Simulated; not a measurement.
Computed with DFT PBE, scalar-relativistic, plane waves, PAW. Settings: cutoff 420 eV, Γ-centred meshes spaced at most about 0.3 Å⁻¹, and about 0.25 Å⁻¹ or finer for metals (2π included), Gaussian smearing. No spin polarisation.

These are static total energies at zero pressure.

Question: Which of these relaxed structures of SrB3Pd2 is the lowest in energy?
1.

```
Sr B Pd
1.0
     2.83678   -3.77685    0.00000
     2.83678    3.77685    0.00000
    -1.23235    0.00000    4.05551
Sr B Pd
1 3 2
Direct
  0.57684 0.57684 0.71796
  0.18177 0.95375 0.68729
  0.95375 0.18177 0.68729
  0.93913 0.93913 0.35036
  0.96006 0.35250 0.19930
  0.35250 0.96006 0.19930
```

2.

```
Sr B Pd
1.0
     4.17824    0.00000    0.00000
     0.00000    5.43871    0.00000
    -1.03055    0.00000    4.88306
Sr B Pd
1 3 2
Direct
  0.00000 0.50000 0.00000
  0.00000 0.00000 0.00000
  0.91228 0.00000 0.65221
  0.08772 0.00000 0.34779
  0.57220 0.00000 0.26050
  0.42780 0.00000 0.73950
```

3.

```
Sr B Pd
1.0
     4.85311    0.00000    0.00000
     0.00000    3.04510    0.00000
    -1.08811    0.00000    5.42988
Sr B Pd
1 3 2
Cartesian
  -0.2711 1.5226 4.0627
  3.1933 1.5226 0.3082
  2.1900 0.0000 0.8019
  2.1507 0.0000 4.8843
  2.1853 1.5226 2.3627
  -0.0357 0.0000 1.1551
```

4.

```
Sr B Pd
1.0
     8.41603    0.00000    0.00000
     0.00000    3.06955    0.00000
     0.00000    0.00000    5.86427
Sr B Pd
2 6 4
Direct
  0.25000 0.00000 0.74191
  0.75000 0.00000 0.25809
  0.64287 0.00000 0.75741
  0.14287 0.00000 0.24259
  0.85713 0.00000 0.75741
  0.35713 0.00000 0.24259
  0.25000 0.50000 0.21219
  0.75000 0.50000 0.78781
  0.50000 0.50000 0.00000
  0.00000 0.50000 0.50000
  0.00000 0.50000 0.00000
  0.50000 0.50000 0.50000
```

Answer: 4. The next of these, cell 3, lies 33 meV/atom higher. Forms: cell 4 Pmma; cell 3 Pm; cell 2 P2/m; cell 1 Cm. Counting B atoms around Pd and Sr (those within 1.25 times the shortest such distance or 1.15 times the sum of covalent radii; a plus sign parts nearer from farther groups; a slash parts the counts of unlike sites): cell 4 has Sr 10, Pd 4+2/6; cell 3 has Sr 8, Pd 3/4+1; cell 2 has Sr 2+4, Pd 3+2; cell 1 has Sr 8+1, Pd 3. Cell 4 holds B–B chains (shortest 1.79 Å); cell 3 holds B–B chains (shortest 1.71 Å); cell 2 holds B–B chains (shortest 1.70 Å); cell 1 holds B–B units of three or more atoms (shortest 1.65 Å). Origin: cell 1, cell 2 and cell 3, invented; cell 4, invented, then shaken at random and relaxed again.

For metals, differences of a few meV/atom aren't resolved. Cells relaxed within their symmetry can be saddle points. Some candidate types were left out of the draw beforehand, so a known form may be missing.
